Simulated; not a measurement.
**Band structure of K3Sb**

```yaml
crystal:
  lattice:
    - [0.00000, 4.27529, 4.27529]
    - [4.27529, 0.00000, 4.27529]
    - [4.27529, 4.27529, 0.00000]
  atoms:
    - { symbol: Sb, position: [0.00000, 0.00000, 0.00000] }
    - { symbol: K, position: [0.50000, 0.50000, 0.50000] }
    - { symbol: K, position: [0.25000, 0.25000, 0.25000] }
    - { symbol: K, position: [0.75000, 0.75000, 0.75000] }
```

Atoms are numbered in the order listed.

The structure comes from a relaxation in the same program, started in the D03 type, and has space group Fm-3m. Whether it is a known phase or the ground state wasn't checked.

Spin–orbit coupling is left out, though it moves levels of the heavy atoms by tenths of an eV or more.

Computed with an electronic-structure code, DFT, PBE, all-electron LAPW, scalar-relativistic.

Settings: a Γ-centred 7×7×7 k mesh, Fermi–Dirac smearing of 0.08 eV, basis error target 1 meV/atom, no spin polarisation.

Points in fractions of the reciprocal vectors of this cell: Γ (0, 0, 0), X (0.5, 0, 0.5), U (0.625, 0.25, 0.625), K (0.375, 0.375, 0.75), L (0.5, 0.5, 0.5), W (0.5, 0.25, 0.75). The path joins them by straight lines in the order Γ–X–U–K–Γ–L–W–X; legs that retrace an earlier one aren't tabulated. Energies are in eV from the top of the valence band.

Is there a gap, and where are the band edges?

0.68 eV, direct at Γ.

List the levels between -20 and 3 eV at the symmetry points.


Γ: -15.07 (×3), -14.12 (×3), -14.03 (×3), -7.20, 0.00 (×3), 0.68, 2.90 (×2)
X: -15.08 (×2), -15.06, -14.15, -14.10 (×2), -14.03 (×2), -14.02, -7.00, -1.05, -0.08 (×2), 1.50, 2.14
U: -15.08 (×2), -15.06, -14.14, -14.10, -14.09, -14.04, -14.04, -14.02, -7.00, -0.85, -0.57, -0.09, 1.89, 2.80
K: -15.08 (×2), -15.06, -14.14, -14.10, -14.09, -14.04, -14.04, -14.02, -7.00, -0.85, -0.57, -0.09, 1.89, 2.80
L: -15.07 (×3), -14.08 (×3), -14.08, -14.06 (×2), -7.03, -1.22, -0.10 (×2), 2.39
W: -15.08, -15.07 (×2), -14.14, -14.11, -14.07 (×2), -14.03 (×2), -7.00, -0.66 (×2), -0.29, 1.98

Kohn–Sham gaps of semilocal functionals usually fall short of measured ones.

Timing: the run behind this (4 atoms in its input) took 25 s of wall time on one thread (processor not recorded). The program was a development build.
